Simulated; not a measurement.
All numbers below come from an electronic-structure code, DFT PBE, scalar-relativistic, plane waves, PAW. Settings: cutoff 420 eV, Γ-centred meshes spaced at most about 0.3 Å⁻¹, and about 0.25 Å⁻¹ or finer for metals (2π included), Gaussian smearing. No spin polarisation.

All energies are static (0 K, no zero-point motion).

Compare these two cells of LiSi₂, each relaxed at this level.

A.

```yaml
crystal:
  lattice:
    - [4.28088, 0.00000, 0.00000]
    - [-2.14044, 3.70735, 0.00000]
    - [0.00000, 0.00000, 5.64616]
  atoms:
    - { symbol: Li, position: [0.00000, 0.00000, 0.25000] }
    - { symbol: Li, position: [0.00000, 0.00000, 0.75000] }
    - { symbol: Si, position: [0.66667, 0.33333, 0.03412] }
    - { symbol: Si, position: [0.33333, 0.66667, 0.53412] }
    - { symbol: Si, position: [0.66667, 0.33333, 0.46588] }
    - { symbol: Si, position: [0.33333, 0.66667, 0.96588] }
```

B.

```yaml
crystal:
  lattice:
    - [0.00000, 3.57939, 3.57939]
    - [3.57939, 0.00000, 3.57939]
    - [3.57939, 3.57939, 0.00000]
  atoms:
    - { symbol: Li, position: [0.25000, 0.25000, 0.25000] }
    - { symbol: Li, position: [0.00000, 0.00000, 0.00000] }
    - { symbol: Si, position: [0.12500, 0.62500, 0.62500] }
    - { symbol: Si, position: [0.62500, 0.62500, 0.12500] }
    - { symbol: Si, position: [0.62500, 0.12500, 0.62500] }
    - { symbol: Si, position: [0.62500, 0.62500, 0.62500] }
```

Question: Which form is favoured at zero pressure, and by what margin per atom?

Answer: A is lower, by 50 meV/atom. A has space group P6_3/mmc (No. 194), 14.9 Å³/atom and no gap on its mesh; B has the cubic Laves (C15) type, space group Fd-3m (No. 227), 15.3 Å³/atom and no gap. Counting Si atoms around Li (those within 1.25 times the shortest such distance or 1.15 times the sum of covalent radii; the shortest distance is added where it is long for a bond), A has Li 12 and B has Li 12 from 3.0 Å. A and B both hold Si–Si bonds in all directions. In A, Li is surrounded by 6 Si at 2.76 Å, 2 Li at 2.82 Å and 6 Si at 2.95 Å; Si has 4 Si at 2.44–2.50 Å, 3 Li at 2.76 Å, 3 Li at 2.95 Å and 1 Si at 3.21 Å. In B, Li has 12 Si at 2.97 Å and 4 Li at 3.10 Å; Si is surrounded by 6 Si at 2.53 Å and 6 Li at 2.97 Å. Both come from invented guesses. Shaken at random and relaxed again, A falls into a cell with space group Cmcm (No. 63), 14 meV/atom lower and the lowest form computed, so it is a saddle point or a shallow minimum. Shaken at random and relaxed again, B came back. Checks on A: no imaginary mode on a 2×2×1 q mesh.

Cells without such a test can be saddle points. Some types were kept out of the candidates beforehand, so the set may lack a known form.
